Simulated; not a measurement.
BaSrO₂, ordered on the rocksalt lattice (R-3m) with 4 atoms a cell, relaxed with r2SCAN. It is trigonal, R-3m (No. 166); a = 3.776 Å, c = 18.620 Å in the conventional setting, 19.16 Å³ an atom. Sr has 6 O at 2.62 Å; Ba has 6 O at 2.73 Å; O has 3 Sr at 2.62 Å and 3 Ba at 2.73 Å.

```cif
data_structure
_symmetry_space_group_name_H-M 'P 1'
_symmetry_Int_Tables_number 1
_cell_length_a 6.5784
_cell_length_b 6.5784
_cell_length_c 6.5784
_cell_angle_alpha 33.356
_cell_angle_beta 33.356
_cell_angle_gamma 33.356
_cell_volume 76.63
loop_
_atom_site_label
_atom_site_type_symbol
_atom_site_fract_x
_atom_site_fract_y
_atom_site_fract_z
_atom_site_occupancy
Sr1 Sr 0.00000 0.00000 0.00000 1
Ba1 Ba 0.50000 0.50000 0.50000 1
O1 O 0.25518 0.25518 0.25518 1
O2 O 0.74482 0.74482 0.74482 1
```

3 runs of a PAW code on this cell differ in the functional (and in the settings that go with it). Levels are in eV from each run's valence top; v1 is the last filled band, c1 the first empty one.

Run A, mean stress -0.5 GPa (compression positive):

| point | v2 | v1 | c1 | c2 |
| --- | --- | --- | --- | --- |
| Γ | -0.10 | -0.07 | 5.99 | 7.25 |
| T | -0.67 | -0.67 | 6.82 | 8.06 |
| H₂ | -0.33 | -0.25 | 6.94 | 7.42 |

Run B, mean stress -0.4 GPa (compression positive):

| point | v2 | v1 | c1 | c2 |
| --- | --- | --- | --- | --- |
| Γ | -0.11 | -0.08 | 5.28 | 6.49 |
| T | -0.67 | -0.67 | 6.07 | 7.31 |
| H₂ | -0.32 | -0.24 | 6.19 | 6.67 |

Run C, mean stress +1.5 GPa (compression positive):

| point | v2 | v1 | c1 | c2 |
| --- | --- | --- | --- | --- |
| Γ | -0.10 | -0.07 | 3.87 | 5.01 |
| T | -0.62 | -0.62 | 4.65 | 5.70 |
| H₂ | -0.31 | -0.24 | 4.73 | 5.17 |

Question: Match the runs to PBE, HSE06, PBE0.

Answer: A is PBE0, B is HSE06, C is PBE. In order of the gap: PBE 2.65, HSE06 4.00, PBE0 4.73 eV.

The cell comes from a prototype generator: it can be a known phase or a hypothetical one. Spin polarisation is off.

Spin-orbit coupling is left out.

The program warns that its thresholds are loose for a hybrid's stress.

Wall time of the runs with 4 atoms in the input: PBE band structure, 6 s; PBE relaxation, 30 s; r2SCAN relaxation, 38 s; PBE0 single point, 4.4 min; HSE06 single point, 4.6 min. They ran on 2 threads of Arm Neoverse V1. Launch command: `dft run input.yaml --threads 2 --pin off --max-ram 2211MiB --backend cpu --events-out ev --progress --plain --runs-dir out`. This isn't a like-for-like benchmark. The hosts were shared, and the program was a development build.
